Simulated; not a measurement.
NiSe₂ as a single layer and stacked, in a PAW code: the sheet was relaxed with r2SCAN, the bulk with r2SCAN+rVV10. All cells are spin-unpolarised, without nuclear motion, and some may be hypothetical.

2H monolayer:
```
Ni Se
1.0
     3.53769    0.00000    0.00000
    -1.76884    3.06373    0.00000
     0.00000    0.00000   30.12194
Ni Se
1 2
Direct
  0.33333 0.66667 0.29879
  0.66667 0.33333 0.34055
  0.66667 0.33333 0.25702
```
The sheet repeats along a and b alone.

3R-MoS2 type:
Space group R3m:H (No. 160). a = 3.475 Å, b = 3.475 Å, c = 16.284 Å, α = 90.00°, β = 90.00°, γ = 120.00°
```tsv
atom	site	symmetry	x	y	z
Ni	3a	3m	0.6667	0.3333	0.3331
Se	3a	3m	0.3333	0.6667	0.0806
Se	3a	3m	0.0000	0.0000	0.2529
```

Bulk gaps (eV; d direct, i indirect): 3R-MoS2 type: r2SCAN none (overlap 1.42).

Task: What happens to the gap in the single layer?

Result: r2SCAN none (overlap 0.46) eV. With r2SCAN that is +0.96 eV against 3R-MoS2 type.

Task: How does the in-plane lattice length compare?

Result: 3.538 Å in the sheet, 3.475 Å in 3R-MoS2 type (the functionals differ).

Spin-orbit coupling is left out.

Overlapping bands make a metal at that level, for which these meshes are coarse; small forces, stresses and energy differences are uncertain.

Cost: 8 timed runs behind this (inputs of 3 atoms) needed 10 s to 5.4 min of wall time each (median 23 s), on 2 threads of AMD EPYC 7R13 (Zen 3) or Intel Xeon at 2.5 GHz (Skylake/Cascade Lake), plus one NVIDIA H100 GPU for 2 of the runs. The hosts were shared with other jobs. The program was a development build.
